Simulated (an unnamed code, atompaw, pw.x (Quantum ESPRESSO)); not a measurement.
## Ta: does the PAW (atompaw) potential hold in the solid?

atompaw 4.2.0.5 input, output lines left out:

```
Ta 73
GGA-PBE scalarrelativistic loggrid 2001 logderivrange -7 5 301
6 6 5 4 0 0
6 1 0
5 2 3
0 0 0
c
c
c
c
v
v
c
c
c
v
v
c
c
v
c
2
2.85 2.15 2.70 1.95
n
n
y
2.05
n
custom polynom2 7 10 vanderbiltortho besselshape
bessel
1.35
2.15
1.85
2.85
2.85
2.85
```

Atomic tests: cutoffs needed: 25 Ry and 50 Ry (the cutoffs (Ry, on a coarse ladder) from which the occupation-weighted sum of valence levels, in a spherical-Bessel basis at the reference potential, stays within 10 and 1 mRy of its value at 400 Ry); ghost test: no extra level below or beside the all-electron valence levels (s, p, d, f tested) (spherical-Bessel basis up to 400 Ry, 20 bohr box); lowest eigenvalue of the overlap operator: 0.08 (s channel).

Crystal test: sc Ta in pw.x 7.5, no spin, 12³ k-points, Fermi–Dirac smearing 0.01 Ry, cutoffs 60/600 Ry. The reference is all-electron LAPW (unnamed code) with the same functional, mesh and smearing; V0 and B0 come from Birch–Murnaghan fits to the pressures at five volumes. Errors are pseudo minus all-electron; Δ is the rms difference of the E(V) curves that follow from these fits, minima aligned, over ±6 % about the mean V0. Mesh and smearing are coarse, so the numbers serve the comparison and aren't converged zero-temperature values; the lattice is a test structure that the element need not adopt.

All-electron: a0 = 2.742 Å (V0 = 20.63 Å³/atom), B0 = 143.1 GPa.

Problem. How far does the potential miss the all-electron equation of state?

Solution. mean pressure error (GPa): +7.39. The pressure does not cross zero within the volumes sampled, so no fit is given. The largest radius (2.85 bohr) exceeds half the bond length (2.58 bohr), so the spheres overlap, which is one possible source of error among others. This is a poor potential for the solid.

```tsv
V (Å³/atom)	P all-electron (GPa)	P pseudo (GPa)
19.357	10.29	19.71
19.867	5.78	13.99
20.376	1.79	9.01
20.885	-1.75	4.65
21.395	-4.87	0.83
```

Problem. At the middle volume, how do free energy and pressure move when the wave cutoff is lowered (ecutrho held at 600 Ry)?

Solution.

| cutoff (Ry) | shift of F (meV/atom) | shift of P (GPa) |
| --- | --- | --- |
| 27 | +50.7 | -0.69 |
| 36 | +19.0 | -0.44 |
| 48 | +7.6 | -0.21 |

The run at the middle volume (84 k-points, 9 iterations) took about 14 s on one core of a shared host (Intel(R) Xeon(R) 6975P-C, 192 threads, 756 GiB, load 44).
